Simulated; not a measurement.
AgI (rocksalt), relaxed with r2SCAN, was run under altered settings. All numbers are computed, without spin polarisation but where a row says otherwise.

```yaml
crystal:
  lattice:
    - [0.00000, 3.06255, 3.06255]
    - [3.06255, 0.00000, 3.06255]
    - [3.06255, 3.06255, 0.00000]
  atoms:
    - { symbol: Ag, position: [0.00000, 0.00000, 0.00000] }
    - { symbol: I, position: [0.50000, 0.50000, 0.50000] }
```

The base run's other keys:
```yaml
kpoints:
  mp_grid: { grid: [6, 6, 6] }
hamiltonian:
  xc: r2scan
scf:
  occupations: { method: fixed }
  n_extra_bands: 4
```

It takes 6 iterations with 1459 plane waves at 500 eV and 16 k points, and leaves a mean stress of +0.04 GPa. The gap over this mesh is 1.192 eV. It ran on 4 threads of Arm Neoverse N1, with other jobs on the host.

Outcomes, with energy and stress as changes against the base:
```
                                    setting            outcome  ΔF (meV/atom)  Δ mean stress (GPa)  gap on the mesh (eV)  iterations  wall time
    scf.occupations: methfessel_paxton 0.05          converged            0.0                 0.00                 1.192           6      2.3 s
            kpoints.mp_grid.grid: [4, 4, 4]          converged          +14.9                +0.29                 1.184           7      1.8 s
            scf.occupations: gaussian 0.001          converged            0.0                 0.00                 1.192           6      2.3 s
              scf.occupations: gaussian 0.5          converged           -0.5                -0.02                 1.193           6      2.2 s
hamiltonian.xc: pbesol (cutoff then 420 eV)          converged              –                -2.70                 0.573           6     0.99 s
                         basis.ecutwfc: 200  converged, warned         +10158                +6.35                 1.540           8      1.1 s
                         basis.ecutwfc: 900          converged           -1.8                 0.00                 1.192           6        4 s
         scf.occupations: fermi_dirac 0.001          converged            0.0                 0.00                 1.192           6      2.3 s
                      scf.n_extra_bands: 24          converged            0.0                 0.00                 1.192           6        3 s
                         basis.ecutwfc: 300  converged, warned           +100                -0.01                 1.205           6      1.3 s
                        scf.mixing.ndim: 30          converged            0.0                 0.00                 1.192           6      2.2 s
                scf.occupations: cold 0.001          converged            0.0                 0.00                 1.192           6      2.1 s
   scf.occupations: methfessel_paxton 0.001          converged            0.0                 0.00                 1.192           6      2.1 s
```
A dash marks a value that wasn't obtained or can't be compared. Stress is positive in compression. The base took 2.8 s.

- kpoints.mp_grid.grid: [4, 4, 4]. The free energy moves by +14.9 meV an atom, the mean stress by +0.29 GPa and the gap on the mesh by -0.008 eV (to 1.184). The mesh is too coarse.
- hamiltonian.xc: pbesol. The cutoff follows the functional, from 500 to 420 eV. The mean stress moves by -2.70 GPa and the gap on the mesh by -0.619 eV (to 0.573). It's another functional on the same cell, so totals aren't comparable.
- basis.ecutwfc: 200. 339 plane waves in place of 1459. The free energy moves by +10158 meV an atom, the mean stress by +6.35 GPa and the gap on the mesh by +0.348 eV (to 1.540). The basis is too small: these are errors of the cutoff. Warned: cutoff below recommended.
- basis.ecutwfc: 300. 645 plane waves in place of 1459. The free energy moves by +100 meV an atom, the mean stress by -0.01 GPa and the gap on the mesh by +0.013 eV (to 1.205). The basis is too small: these are errors of the cutoff. Warned: cutoff below recommended.

Within 1 meV an atom, 0.1 GPa and 0.005 eV of the base stay: scf.occupations: methfessel_paxton 0.05; scf.occupations: gaussian 0.001; scf.occupations: gaussian 0.5; scf.occupations: fermi_dirac 0.001; scf.n_extra_bands: 24; scf.mixing.ndim: 30; scf.occupations: cold 0.001; scf.occupations: methfessel_paxton 0.001.

Spin-orbit coupling is left out, which matters wherever the heavy atoms make up the band edges.
